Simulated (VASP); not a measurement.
# GeH in VASP: further runs, part 2 of 2

VASP 6.6.1. Earlier steps stand in the parts before.

### Step 3. Relaxation of cell and atoms, PBE

This run uses another cell than the first one, of 78.15 Å³/atom, 1.077 times its volume.

The input, INCAR:

```
ALGO = Normal ; EDIFF = 1E-7
EDIFFG = -0.005 ; ENCUT = 600
GGA = PE ; IBRION = 2
ISIF = 3 ; ISMEAR = 0
LASPH = T ; LATTICE_CONSTRAINTS = .TRUE. .TRUE. .FALSE.
LCHARG = F ; LREAL = F
LWAVE = F ; NELM = 80
NSW = 90 ; PREC = Accurate
SIGMA = 0.03
```

The input, KPOINTS:

```
k-points
0
Gamma
  9 9 1
```

The input, POSCAR:

```
GeH                                     
1.0
    4.0671909971     -0.0000000000      0.0000000000
   -2.0335954985      3.5222907227      0.0000000000
    0.0000000000      0.0000000000     21.8200000000
  Ge              H             
     2     2
Direct
     0.3333333300000021    0.6666666699999979    0.5168599193336408
     0.6666666699999979    0.3333333300000021    0.4831400806663594
     0.3333333300000021    0.6666666699999979    0.5878869328514588
     0.6666666699999979    0.3333333300000021    0.4121130671485412
```

Potentials or basis: VASP PAW PBE potentials, release 64 (Ge_d, H).

Launch:

```bash
> cat potpaw_PBE.64/Ge_d/POTCAR potpaw_PBE.64/H/POTCAR > POTCAR
> mpirun -np 1 vasp_std > vasp.out
```

OUTCAR:

```text
EDIFF = 1E-7
   EDIFFG = -0.005
   ENCUT = 600
   GGA = PE
   IBRION = 2
   ISIF = 3
   ISMEAR = 0
   LASPH = T
   LREAL = F
   NELM = 80
   NSW = 90
   PREC = Accurate

 ion  position               nearest neighbor table
   1  0.333  0.667  0.517-   3 1.55   2 2.46   2 2.46   2 2.46
   2  0.667  0.333  0.483-   4 1.55   1 2.46   1 2.46   1 2.46
   3  0.333  0.667  0.588-   1 1.55
   4  0.667  0.333  0.412-   2 1.55

  LATTYP: Found a hexagonal cell.
 ALAT       =     4.0671909971
 C/A-ratio  =     5.3648820563

  Lattice vectors:

 A1 = (   4.0671909971,   0.0000000000,   0.0000000000)
 A2 = (  -2.0335954985,   3.5222907227,   0.0000000000)
 A3 = (   0.0000000000,   0.0000000000,  21.8200000000)

Analysis of symmetry for initial positions (statically):
=====================================================================
 Subroutine PRICEL returns:
 Original cell was already a primitive cell.

 Routine SETGRP: Setting up the symmetry group for a
 hexagonal supercell.

 Subroutine GETGRP returns: Found 12 space group operations
 (whereof 12 operations were pure point group operations)
 out of a pool of 24 trial point group operations.

The static configuration has the point symmetry D_3d.

Analysis of symmetry for dynamics (positions and initial velocities):
=====================================================================
 Subroutine PRICEL returns:
 Original cell was already a primitive cell.

 Routine SETGRP: Setting up the symmetry group for a
 hexagonal supercell.

 Subroutine GETGRP returns: Found 12 space group operations
 (whereof 12 operations were pure point group operations)
 out of a pool of 24 trial point group operations.

The dynamic configuration has the point symmetry D_3d.

 Subroutine INISYM returns: Found 12 space group operations
 (whereof 12 operations are pure point group operations),
 and found     1 'primitive' translations

----------------------------------------------------------------------------------------

                                     Primitive cell

  volume of cell :     312.5896

  direct lattice vectors                    reciprocal lattice vectors
     4.067190997  0.000000000  0.000000000     0.245869938  0.141953075  0.000000000
    -2.033595498  3.522290723  0.000000000     0.000000000  0.283906150  0.000000000
     0.000000000  0.000000000 21.820000000     0.000000000  0.000000000  0.045829514

  length of vectors
     4.067190997  4.067190995 21.820000000     0.283906150  0.283906150  0.045829514

  position of ions in fractional coordinates (direct lattice)
     0.333333330  0.666666670  0.516859919
     0.666666670  0.333333330  0.483140081
     0.333333330  0.666666670  0.587886933
     0.666666670  0.333333330  0.412113067

  ion indices of the primitive-cell ions
   primitive index   ion index
                 1           1
                 2           2
                 3           3
                 4           4

----------------------------------------------------------------------------------------

 KPOINTS: k-points

[... 25 lines left out ...]
  0.111111 -0.000000  0.000000      6.000000
  0.222222  0.000000  0.000000      6.000000
  0.333333 -0.000000  0.000000      6.000000
  0.444444  0.000000  0.000000      6.000000
  0.111111  0.111111  0.000000      6.000000
  0.222222  0.111111  0.000000     12.000000
  0.333333  0.111111  0.000000     12.000000
  0.444444  0.111111  0.000000      6.000000
  0.222222  0.222222  0.000000      6.000000
  0.333333  0.222222  0.000000     12.000000
  0.333333  0.333333  0.000000      2.000000
   k-points           NKPTS =     12   k-points in BZ     NKDIM =     12   number of bands    NBANDS=     19
   number of dos      NEDOS =    301   number of ions     NIONS =      4
   total plane-waves  NPLWV = 184320
   dimension x,y,z NGX =    32 NGY =   32 NGZ =  180
   dimension x,y,z NGXF=    64 NGYF=   64 NGZF=  360
   ions per type =               2   2
   NGX,Y,Z   is equivalent  to a cutoff of  13.08, 13.08, 13.71 a.u.
   NGXF,Y,Z  is equivalent  to a cutoff of  26.16, 26.16, 27.43 a.u.
 SYSTEM =  unknown system
   PREC   = accura    normal or accurate (medium, high low for compatibility)
   ISTART =      0    job   : 0-new  1-cont  2-samecut
   ICHARG =      2    charge: 1-file 2-atom 10-const
   ISPIN  =      1    spin polarized calculation?
   LNONCOLLINEAR =      F non collinear calculations
   LSORBIT =      F    spin-orbit coupling
   LASPH  =      T    aspherical Exc in radial PAW
   ENCUT  =  600.0 eV  44.10 Ry    6.64 a.u.   8.12  8.12 43.58*2*pi/ulx,y,z
   NELM   =     80;   NELMIN=  2; NELMDL= -5     # of ELM steps
   EDIFF  = 0.1E-06   stopping-criterion for ELM
   LREAL  =      F    real-space projection
   EDIFFG = -.5E-02   stopping-criterion for IOM
   NSW    =     90    number of steps for IOM
   IBRION =      2    ionic relax: 0-MD 1-quasi-New 2-CG
   NFREE  =      1    steps in history (QN), initial steepest desc. (CG)
   ISIF   =      3    stress and relaxation
   ISYM   =      2    0-nonsym 1-usesym 2-fastsym
   POTIM  = 0.5000    time-step for ionic-motion
   TEBEG  =    0.0;   TEEND  =   0.0 temperature during run
   PSTRESS=    0.0 pullay stress
   NELECT =      30.0000    total number of electrons
   NUPDOWN=      -1.0000    fix difference up-down
   EMIN   =  10.00;   EMAX   =-10.00  energy-range for DOS
   EFERMI =   0.00;   METHOD = LEGACY
   ISMEAR =     0;   SIGMA  =   0.03  broadening in eV -4-tet -1-fermi 0-gaus
   EFERMI_NEDOS =   21; number of points for ismear=-14 and -15
   IALGO  =     38    algorithm
   IMIX   =      4    mixing-type and parameters
     AMIX     =   0.40;   BMIX     =  1.00
     AMIX_MAG =   1.60;   BMIX_MAG =  1.00
  volume/ion in A,a.u.               =      78.15       527.36
  Fermi-wavevector in a.u.,A,eV,Ry     =   0.749532  1.416411  7.643737  0.561799
  Thomas-Fermi vector in A             =   1.846074
   LORBIT       =      0    0 simple, 1 ext, 2 COOP (PROOUT), +10 PAW based schemes
   GGA     = PE    functional components
   LHFCALC =     F    Hartree Fock is set to
   AEXX    =    0.0000 exact exchange contribution
   IVDW    =     0    specifies the selected vdW correction
   LEPSILON=     F    determine dielectric tensor
   LRPA    =     F    only Hartree local field effects (RPA)
 conjugate gradient relaxation of ions
 non-spin polarized calculation
 Gauss-broadening in eV      SIGMA  =   0.03
  energy-cutoff  :      600.00
  volume of cell :      312.59
 maximum number of plane-waves:     10462
   NGX = 17   NGY = 17   NGZ = 87

 number of electron      30.0000008 magnetization

 Free energy of the ion-electron system (eV)
  ---------------------------------------------------
  ext. energy  EPLUGINS =         0.00000000
  ---------------------------------------------------
  free energy    TOTEN  =       -15.41159642 eV

  energy without entropy =      -15.41159642  energy(sigma->0) =      -15.41159642

 E-fermi :  -3.3154     XC(G=0):  -2.3131

 val. band max:       -3.4985905216   @ k =   0.0000   0.0000   0.0000
 cond. band min:      -2.4726652291   @ k =   0.0000   0.0000   0.0000
 fundamental gap:      1.0259252925
 Fermi energy:        -3.3153936471

 k-point     1 :       0.0000    0.0000    0.0000
  band No.  band energies     occupation
      1     -27.4958      2.00000
      2     -27.4958      2.00000
      3     -27.4270      2.00000
      4     -27.4270      2.00000
      5     -27.3991      2.00000
      6     -27.3512      2.00000
[... 241 lines left out ...]
      6     -27.3546      2.00000
[... 11 lines left out ...]
     18       1.0956      0.00000
     19       3.2661      0.00000

------------------------ aborting loop because EDIFF is reached ----------------------------------------

  FORCE on cell =-STRESS in cart. coord.  units (eV):
  Direction    XX          YY          ZZ          XY          YZ          ZX
  --------------------------------------------------------------------------------------
  -------------------------------------------------------------------------------------
  Total        0.0184381      0.0184381     -0.0179345      0.0000000      0.0000000     -0.0000000
  in kB        0.0945045      0.0945045     -0.0919231      0.0000000      0.0000000     -0.0000000
  external PRESSURE =       0.0323620 kB  Pullay stress =       0.0000000 kB

 VOLUME and BASIS-vectors are now :
 -----------------------------------------------------------------------------
  energy-cutoff  :      600.00
  volume of cell :      312.59
      direct lattice vectors                 reciprocal lattice vectors
     4.067190997  0.000000000  0.000000000     0.245869938  0.141953075  0.000000000
    -2.033595498  3.522290723  0.000000000     0.000000000  0.283906150  0.000000000
     0.000000000  0.000000000 21.820000000     0.000000000  0.000000000  0.045829514

 POSITION                                       TOTAL-FORCE (eV/Angst)
 -----------------------------------------------------------------------------------
     -0.00000      2.34819     11.27788         0.000000      0.000000      0.003783
      2.03360      1.17410     10.54212         0.000000     -0.000000     -0.003783
     -0.00000      2.34819     12.82769        -0.000000      0.000000     -0.002571
      2.03360      1.17410      8.99231        -0.000000     -0.000000      0.002571
 -----------------------------------------------------------------------------------
    total drift:                                0.000000      0.000000     -0.000000

  FREE ENERGIE OF THE ION-ELECTRON SYSTEM (eV)
  ---------------------------------------------------
  free  energy   TOTEN  =       -15.4115964209 eV

  energy  without entropy=      -15.4115964209  energy(sigma->0) =      -15.41159642

 reached required accuracy - stopping structural energy minimisation
```

It took 97 s on 1 thread of Intel Xeon 6975P-C (Granite Rapids), shared host; peak memory 0.44 GiB.

Results:

```yaml
Free_energy: -15.4116 eV
Largest_force_after_relaxing: 0.004 eV/Å
Band_gap_on_the_k_mesh: 1.03 eV, direct
```

Forces on the atoms (eV/Å):
```
Ge   0.000  0.000  0.004
Ge   0.000  0.000 -0.004
H    0.000  0.000 -0.003
H    0.000  0.000  0.003
```

Final structure:
```xyz
4
Lattice="4.0672 0.0000 0.0000 -2.0336 3.5223 0.0000 0.0000 0.0000 21.8200" Properties=species:S:1:pos:R:3 pbc="T T T"
Ge    0.0000    2.3482   11.2779
Ge    2.0336    1.1741   10.5421
H     0.0000    2.3482   12.8277
H     2.0336    1.1741    8.9923
```

Caveat: the relaxation stopped at its first step, so nothing moved. PBE gaps usually lie below the measured ones, often by a third to a half.
